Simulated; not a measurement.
# GdBi (zincblende structure)

Computed with an electronic-structure code (plane waves, PAW, 420 eV cutoff): PBE+U (U_eff = 5 eV on Gd 4f), scalar-relativistic, collinear spin, 6×6×3 k-mesh, Gaussian smearing of 0.05 eV. The datasets are the program's generated set soft_2.

```xyz
4
Lattice="0.0000 3.5766 3.5766 7.1533 3.5766 3.5766 7.1533 7.1533 0.0000" Properties=species:S:1:pos:R:3 pbc="T T T"
Gd    0.0000    0.0000    0.0000
Bi    1.7883    1.7883    1.7883
Gd    3.5766    3.5766    0.0000
Bi    5.3650    5.3650    1.7883
```

This is a trial structure: such lanthanide and actinide compounds mostly take the rock-salt structure.

Magnetic state: antiferromagnetic, site spin moments Gd 7.13, -7.13 μB.

The pressure at this geometry is 0.0 GPa.

Which orbitals make up the states within about 0.6 eV of each band edge?

Valence edge: Bi 6p 69 %, Gd 5d 29 %. Conduction edge: Gd 5d 91 %. Shares are among the projected shells; the gap is 1.19 eV.

Density of states (tetrahedra, averaged over 0.3 eV; states/eV per cell of 4 atoms; energy in eV from the Fermi level; projections on Löwdin-orthogonalised atomic orbitals, summed over sites):

| E | total | Bi 6p | Gd 4f down | Gd 4f up | Gd 5d up | Gd 5d down |
| --- | --- | --- | --- | --- | --- | --- |
| -2.80 | 0.0 | 0.0 | 0.0 | 0.0 | 0.0 | 0.0 |
| -2.50 | 2.7 | 1.6 | 0.0 | 0.0 | 0.3 | 0.3 |
| -2.20 | 9.2 | 5.8 | 0.0 | 0.0 | 0.7 | 0.7 |
| -1.90 | 1.3 | 0.7 | 0.0 | 0.0 | 0.2 | 0.2 |
| -1.60 | 3.6 | 2.4 | 0.0 | 0.0 | 0.5 | 0.5 |
| -1.30 | 9.7 | 6.0 | 0.0 | 0.0 | 1.7 | 1.7 |
| -1.00 | 10.8 | 7.2 | 0.0 | 0.0 | 1.7 | 1.7 |
| -0.70 | 2.7 | 2.1 | 0.0 | 0.0 | 0.2 | 0.2 |
| -0.40 | 0.0 | 0.0 | 0.0 | 0.0 | 0.0 | 0.0 |
| -0.10 | 0.0 | 0.0 | 0.0 | 0.0 | 0.0 | 0.0 |
| 0.20 | 0.0 | 0.0 | 0.0 | 0.0 | 0.0 | 0.0 |
| 0.50 | 0.0 | 0.0 | 0.0 | 0.0 | 0.0 | 0.0 |
| 0.80 | 3.8 | 0.1 | 0.0 | 0.0 | 1.6 | 1.6 |
| 1.10 | 4.1 | 0.2 | 0.1 | 0.1 | 1.7 | 1.7 |
| 1.40 | 4.9 | 0.2 | 0.2 | 0.2 | 1.9 | 1.9 |
| 1.70 | 16.2 | 0.4 | 3.5 | 3.5 | 4.0 | 4.0 |
| 2.00 | 44.4 | 0.4 | 18.8 | 18.8 | 2.8 | 2.8 |
| 2.30 | 6.3 | 0.3 | 0.3 | 0.3 | 2.3 | 2.3 |
| 2.60 | 6.4 | 0.5 | 0.1 | 0.1 | 2.3 | 2.3 |

Formal charges Gd³⁺, Bi³⁻ leave Gd³⁺ with an open 4f⁷ shell. A part-filled shell gives a gap only if something splits it: here on each such atom exchange fills one spin channel and leaves the other empty, so the half-filled shell acts almost as a closed one, and the gap is 1.19 eV.

Spin–orbit coupling, left out here, shifts 6p levels by as much as this gap and could close it. The valence edge mixes anion p with metal states, so the bond is partly covalent and the gap isn't a plain transfer from Bi to Gd.

Hund's first rule gives Gd³⁺ with 7 f electrons 7 unpaired spins, a spin moment of 7 μB; the run has 7.13 μB on Gd (atomic spheres) and 7.02 f electrons on orthogonalised orbitals. The moment is close to the ion's, so in this run the shell is localised and nearly fully polarised.

Spin–orbit coupling, which matters for such heavy elements, is left out. The run wasn't fully tested for a lower electronic state. Site moments are of spin, integrated over atomic spheres.

Run times: of two timed runs behind this (inputs of 4 atoms), the shorter needed 13 s of wall time and the longer 4.4 min, on 2 threads of Intel Xeon Platinum 8488C (Sapphire Rapids). For example: PBE+U single point, 13 s. Launch command: `dft run input.yaml --threads 2 --pin off --max-ram 2662MiB --backend cpu --events-out ev --progress --plain --runs-dir out`. The hosts were shared with other jobs. The program was a development build.
